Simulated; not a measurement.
## Pressure against volume in B3P2

The cell was found from a proposed guess, not taken from experiment.

Theory: DFT PBE, scalar-relativistic, plane waves, PAW. The final run on the 10-atom cell used 420 eV, a Γ-centred 14×14×14 mesh, 0.10 eV smearing and no spin polarisation.

```cif
data_structure
_symmetry_space_group_name_H-M 'P 1'
_symmetry_Int_Tables_number 1
_cell_length_a 11.1575
_cell_length_b 11.1575
_cell_length_c 11.1575
_cell_angle_alpha 163.736
_cell_angle_beta 163.736
_cell_angle_gamma 23.079
_cell_volume 108.92
loop_
_atom_site_label
_atom_site_type_symbol
_atom_site_fract_x
_atom_site_fract_y
_atom_site_fract_z
_atom_site_occupancy
B1 B 0.39394 0.39394 0.00000 1
B2 B 0.35606 0.85606 0.50000 1
B3 B 0.00000 0.00000 0.00000 1
B4 B 0.60606 0.60606 0.00000 1
B5 B 0.14394 0.64394 0.50000 1
B6 B 0.75000 0.25000 0.50000 1
P1 P 0.80306 0.80306 0.00000 1
P2 P 0.94694 0.44694 0.50000 1
P3 P 0.55306 0.05306 0.50000 1
P4 P 0.19694 0.19694 0.00000 1
```

The cell was set to several volumes, with shape and atoms relaxed at each where symmetry leaves them free. Pressure is positive in compression, and energies count from the lowest row. No row has a gap on its mesh.

| row | V (Å³/atom) | P (GPa) | ΔE (meV/atom) |
| --- | --- | --- | --- |
| 1 | 9.585 | 25.97 | 95.3 |
| 2 | 9.912 | 17.97 | 50.7 |
| 3 | 10.239 | ? | ? |
| 4 | 10.565 | 5.11 | 5.0 |
| 5 | 10.892 | 0.01 | 0.0 |
| 6 | 11.219 | -4.12 | 4.3 |
| 7 | 11.546 | -7.77 | 16.4 |
| 8 | 11.981 | -11.97 | 43.2 |

Question: Find B = −V·ΔP/ΔV from rows 4 and 6 and from rows 1 and 2, and from the two its slope B′ and its value B0 at zero pressure.

Answer: Rows 4 and 6 give −(10.565 + 11.219)/2 × (-4.12 − (5.11))/(11.219 − 10.565) = 153.7 GPa at a mean pressure of 0.50 GPa. Rows 1 and 2 give −(9.585 + 9.912)/2 × (17.97 − (25.97))/(9.912 − 9.585) = 238.5 GPa at a mean pressure of 21.97 GPa. So B′ = (238.5 − 153.7)/(21.97 − (0.50)) = 3.95 and B0 = 153.7 − 3.95 × (0.50) = 151.7 GPa. A third-order Birch–Murnaghan fit to all the energies gives B0 = 153.0 GPa and B′ = 4.4.

Question: Estimate the pressure and energy of row 3.

Answer: From row 5, V0 = 10.892 × (1 + (0.01)/151.7) = 10.893 Å³/atom. Murnaghan's form P = (B0/B′)·[(V0/V)^B′ − 1] gives (151.7/3.95) × [(10.893/10.239)^3.95 − 1] = 10.64 GPa; the computed pressure is 11.06 GPa, so the estimate is off by -0.42 GPa. The work of compression from row 4, with the mean of the two pressures, gives ΔE = 5.0 + (10.64 + 5.11)/2 × (10.565 − 10.239)/160.2 × 1000 = 21.0 meV/atom (1 eV/Å³ = 160.2 GPa); the computed value is 21.3 meV/atom.

All volumes keep the k mesh of the relaxed cell. A later test with randomly moved atoms came back to the same energy, though modes that don't fit the test's cell weren't probed.

The energy and pressure columns describe one smooth compression curve, with a stiffness that rises under load and falls under tension. The structure is a tetrahedral network related to zinc blende, in which some boron occupies sites that phosphorus would fill in BP, so B–B bonds join the B–P ones. Directional covalent bonds in all three dimensions account for the considerable bulk modulus, and its rise on compression reflects the steepening repulsion as the bonds shorten.

Replacing phosphorus by boron also leaves too few valence electrons to fill all the bonding states of such a network. The missing gap therefore probably stems from holes in the bonding bands rather than from a slight band overlap, and moderate compression would not be expected to remove it.

The estimated pressure of row 3 is slightly low, probably because B′ itself falls with compression, so a slope averaged up to high pressure understates the initial stiffening. The curve doesn't show whether B3P2 would survive against separation into BP and boron.

Wall times with 10 atoms in the input, where recorded: PBE cell relaxation (2 runs), 29 s to 2.2 min each; PBE fixed-volume relaxation (7 runs), 1.9 to 2.6 min each. They ran on one thread of Intel Xeon 6975P-C (Granite Rapids). Launch command: `dft run input.yaml --threads 1 --pin off --max-ram 2560MiB --backend cpu --events-out ev --progress --plain --runs-dir out`. The times give a sense of scale, and aren't a controlled comparison. The hosts were shared, so the times are rough. The program was a development build.
